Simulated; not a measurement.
The calculation used DFT PBE, scalar-relativistic, plane waves, PAW. All cells share a 420 eV cutoff and Γ-centred k meshes spaced about 0.3 Å⁻¹ or finer (0.25 for metals, 2π included). No spin polarisation.

All energies are static (0 K, no zero-point motion).

Compare these two cells of B6C, each relaxed at this level.

1.

```cif
data_structure
_symmetry_space_group_name_H-M 'Cm'
_symmetry_Int_Tables_number 8
_cell_length_a 8.4959
_cell_length_b 5.6182
_cell_length_c 4.8610
_cell_angle_alpha 90.000
_cell_angle_beta 119.193
_cell_angle_gamma 90.000
_cell_volume 202.55
loop_
_atom_site_label
_atom_site_type_symbol
_atom_site_symmetry_multiplicity
_atom_site_Wyckoff_symbol
_atom_site_fract_x
_atom_site_fract_y
_atom_site_fract_z
_atom_site_occupancy
B1 B 2 a 0.00278 0.00000 0.65869 1
B2 B 2 a 0.45055 0.00000 0.57701 1
B3 B 2 a 0.79311 0.00000 0.67583 1
B4 B 2 a 0.19534 0.00000 0.33135 1
B5 B 4 b 0.55247 0.76533 0.20822 1
B6 B 4 b 0.43663 0.75099 0.78445 1
B7 B 4 b 0.83129 0.15956 0.00932 1
B8 B 4 b 0.16927 0.83191 0.00536 1
C1 C 2 a 0.99689 0.00000 0.32777 1
C2 C 2 a 0.58200 0.00000 0.41467 1
```

2.

```cif
data_structure
_symmetry_space_group_name_H-M 'R-3m:H'
_symmetry_Int_Tables_number 166
_cell_length_a 5.6422
_cell_length_b 5.6422
_cell_length_c 10.9800
_cell_angle_alpha 90.000
_cell_angle_beta 90.000
_cell_angle_gamma 120.000
_cell_volume 302.71
loop_
_atom_site_label
_atom_site_type_symbol
_atom_site_symmetry_multiplicity
_atom_site_Wyckoff_symbol
_atom_site_fract_x
_atom_site_fract_y
_atom_site_fract_z
_atom_site_occupancy
B1 B 18 h 0.22931 0.45862 0.77948 1
B2 B 18 h 0.48682 0.97364 0.29729 1
C1 C 6 c 0.33333 0.66667 0.08794 1
```

Question: Which placement of the atoms is lower in energy, and by how much?

Answer: Cell 2 is lower, by 31 meV/atom. The two share one framework of sites and differ in which element sits where. Cell 1 has space group Cm (No. 8), 7.2 Å³/atom and no gap on its mesh; cell 2 has space group R-3m (No. 166), 7.2 Å³/atom and no gap. Counting B atoms around C (those within 1.25 times the shortest such distance or 1.15 times the sum of covalent radii, 1.27 where that leaves under three; a slash parts the counts of unlike sites), cell 1 has C 4/6 and cell 2 has C 3. Cell 1 holds B–B bonds in all directions (shortest 1.68 Å); cell 2 holds B–B bonds in all directions (shortest 1.70 Å) and C–C pairs (shortest 1.73 Å). Both come from trial cells of a structure search, whose lowest cell (R-3m, 7.8 Å³/atom) lies 50 meV/atom below the lower of the two. The part of the Crystallography Open Database at hand lists B6C in space group No. 63, which no cell shown has.

Trial moments fell under 0.15 μB along the way in Cm and R-3m; another start might hold them. Cells relaxed within their symmetry can be saddle points.

Wall-clock times with 14 atoms in the input, where recorded: PBE single point (4 runs), 31 to 41 s each; PBE cell relaxation (3 runs), 36 s to 6 min each. They ran on one thread of Arm Neoverse V1. Launch command: `dft run input.yaml --threads 1 --pin off --max-ram 2560MiB --backend cpu --events-out ev --progress --plain --runs-dir out`. The times give a sense of scale, and aren't a controlled comparison. The hosts were shared, and the program was a development build.
